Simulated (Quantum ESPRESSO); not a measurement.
Te2W: single point with PBE+U

The system is Te2W.

```
W Te
1.0
     0.00000    3.39142    3.39142
     3.39142    0.00000    3.39142
     3.39142    3.39142    0.00000
W Te
1 2
Direct
  0.00000 0.00000 0.00000
  0.25000 0.25000 0.25000
  0.75000 0.75000 0.75000
```

Measurements of this composition are mostly on another form, of space group No. 31.

```
Program             : Quantum ESPRESSO 7.5
Task                : single point
Functional          : PBE
Potentials or basis : GBRV 1.5 PBE
Cutoff              : 612 eV
Density cutoff      : 4898 eV
k mesh              : 3 × 3 × 3
Occupations         : gaussian, width 0.05 eV
Spin                : collinear spin, ferromagnetic start
Starting moments    : [2.0, 0.0, 0.0] μB
Hubbard terms       : W d U = 5 eV
```

The band gap on the k mesh is none (metal or under the smearing width), the net moment is 2.89 μB per cell and the absolute moment is 3.28 μB per cell. The site moments are W +2.28; Te -0.07 μB. The valence electrons inside the program's atomic spheres are W 11.87; Te 3.78.

Levels at points of the mesh, in eV from the Fermi level:
Spin up:
| k point | band 10 | band 11 | band 12 | band 13 | band 14 | band 15 | band 16 | band 17 | band 18 | band 19 |
| --- | --- | --- | --- | --- | --- | --- | --- | --- | --- | --- |
| (0.00, 0.00, 0.00) | -3.88 | -3.80 | -0.34 | -0.34 | -0.34 | 2.28 | 2.39 | 2.39 | 2.49 | 2.50 |
Spin down:
```tsv
k point	band 10	band 11	band 12	band 13	band 14	band 15
(0.00, 0.00, 0.00)	-0.28	-0.28	-0.28	1.98	2.00	3.18
```

Eigenvalues of the final occupation matrices:
| site | spin | trace | eigenvalues |
| --- | --- | --- | --- |
| W 1 5d | 1 | 4.38 | 0.80 0.80 0.87 0.95 0.96 |
| W 1 5d | 2 | 1.62 | 0.08 0.08 0.48 0.49 0.49 |

Run time: 69 s on 1 thread of Arm Neoverse V1 (shared host), peak memory 0.48 GiB.

Caveat: the k mesh is coarse (spacing up to 0.53 Å⁻¹), so the values aren't converged; the U is typed as a test and isn't derived for this compound. The run has no spin-orbit coupling, so splittings on Te, W are missing.
